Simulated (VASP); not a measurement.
# Settings for Li: energy difference of two geometries

Li, Im-3m (no. 229), 1 atom in the cell. RevPBE, energy difference of two geometries; PAW potentials Li_sv (PBE set). VASP 6.6.1.

Wanted: energy difference within 0.125 meV/atom.

What the run is for: energy difference; Second geometry: cell strained by -1.0% along z.

The series start from Plane-wave cutoff (eV): 650; Smearing width (eV): 0.03; k-point mesh: 15 × 15 × 15; Precision mode (PREC): Accurate; Aspherical gradient terms in the spheres (LASPH): yes; Electronic algorithm: ALGO=Normal. Each series keeps the choices made before it, and each single choice may use up half of a tolerance. Times cover all steps of a run.

## Plane-wave cutoff (eV)

| Plane-wave cutoff (eV) | Energy difference (meV/atom) | Time (s) |
|---|---|---|
| 400 | -0.17 | 9.6 |
| 500 | -0.20 | 10 |
| 580 | -0.24 | 9.8 |
| 650 | -0.26 | 18 |
| 750 | -0.31 | 18 |
| 880 | -0.32 | 29 |
| 1050 (reference) | -0.32 | 22 |

Chosen: 650, the loosest value from which every tighter one stays within half of the tolerance.

## Smearing width (eV)

| Smearing width (eV) | Energy difference (meV/atom) | Time (s) |
|---|---|---|
| 0.15 | -0.26 | 18 |
| 0.1 | -0.27 | 19 |
| 0.07 | -0.27 | 18 |
| 0.05 | -0.27 | 18 |
| 0.03 | -0.26 | 18 |
| 0.02 (reference) | -0.27 | 18 |

Chosen: 0.15.

These runs use the 15 × 15 × 15 mesh, and narrower widths need denser meshes.

## k-point mesh

| k-point mesh | Energy difference (meV/atom) | Time (s) |
|---|---|---|
| 5 × 5 × 5 | -0.45 | 4.0 |
| 6 × 6 × 6 | -0.08 | 4.6 |
| 8 × 8 × 8 | -0.21 | 6.4 |
| 10 × 10 × 10 | -0.26 | 8.9 |
| 12 × 12 × 12 | -0.24 | 12 |
| 15 × 15 × 15 | -0.26 | 18 |
| 17 × 17 × 17 | -0.24 | 26 |
| 21 × 21 × 21 | -0.25 | 43 |
| 25 × 25 × 25 (reference) | -0.25 | 71 |

Chosen: 8 × 8 × 8.

## Precision mode (PREC)

| Precision mode (PREC) | Energy difference (meV/atom) | Time (s) |
|---|---|---|
| SingleN | -0.47 | 3.5 |
| Normal | -0.20 | 4.0 |
| Accurate (reference) | -0.21 | 6.4 |

Chosen: Normal.

## Aspherical gradient terms in the spheres (LASPH)

| Aspherical gradient terms in the spheres (LASPH) | Energy difference (meV/atom) | Time (s) |
|---|---|---|
| yes | -0.20 | 4.0 |
| no | -0.20 | 3.9 |

Chosen: yes; no other choice that stays within half of the tolerance saves 30 % of the time.

## Electronic algorithm

| Electronic algorithm | Energy difference (meV/atom) | Time (s) |
|---|---|---|
| ALGO=Normal | -0.20 | 4.0 |
| ALGO=Fast | -0.20 | 4.6 |
| ALGO=VeryFast (reports convergence, but is far off) | -818.17 | 8.0 |
| ALGO=All ISEARCH=1 | -0.20 | 4.7 |
| ALGO=All ISEARCH=0 | -0.20 | 4.5 |
| ALGO=Damped TIME=0.4 | -0.20 | 5.2 |
| ALGO=Damped TIME=0.1 | -0.20 | 7.5 |
| ALGO=Old Fast | -0.20 | 4.4 |

Chosen: ALGO=Normal.

## All choices together

| Input | Energy difference (meV/atom) | Time (s) |
|---|---|---|
| the program's defaults (naive) | -0.23 | 2.6 |
| chosen settings | -0.20 | 4.0 |
| reference settings throughout | -0.32 | 78 |

The tolerance is met.

## The input

INCAR:
```
ALGO = Normal
EDIFF = 1E-6
ENCUT = 650
GGA = RE
GGA_COMPAT = F
ISIF = 2
ISMEAR = -1
LASPH = T
LCHARG = F
LREAL = F
LWAVE = F
NELM = 120
PREC = Normal
SIGMA = 0.15
```

KPOINTS:
```
Automatic mesh
0
Gamma
  8 8 8
  0 0 0
```

POSCAR.step1:
```
Li
1.0
   -1.7546500000      1.7546500000      1.7546500000
    1.7546500000     -1.7546500000      1.7546500000
    1.7546500000      1.7546500000     -1.7546500000
Li
1
Direct
    0.0000000000      0.0000000000      0.0000000000
```

POSCAR.step2:
```
Li
1.0
   -1.7546500000      1.7546500000      1.7371035000
    1.7546500000     -1.7546500000      1.7371035000
    1.7546500000      1.7546500000     -1.7371035000
Li
1
Direct
    0.0000000000      0.0000000000      0.0000000000
```

Commands (each step's output is kept before the next begins):
```
cat potpaw_PBE.64/Li_sv/POTCAR > POTCAR
cp POSCAR.step1 POSCAR
mpirun -np 1 vasp_std > vasp.out
cp POSCAR.step2 POSCAR
mpirun -np 1 vasp_std > vasp.out
```

The naive input happens to agree within the tolerance here, in 2.6 s.

The chosen input took VASP 6.6.1 4.0 s on 1 core (Intel Xeon 6975P-C (Granite Rapids)), a shared host.

## An input that fails: too few electronic steps

The electronic loop stops at its limit of 6 steps.

Changes against the starting input:
```
- NELM = 120
+ NELM = 6
```
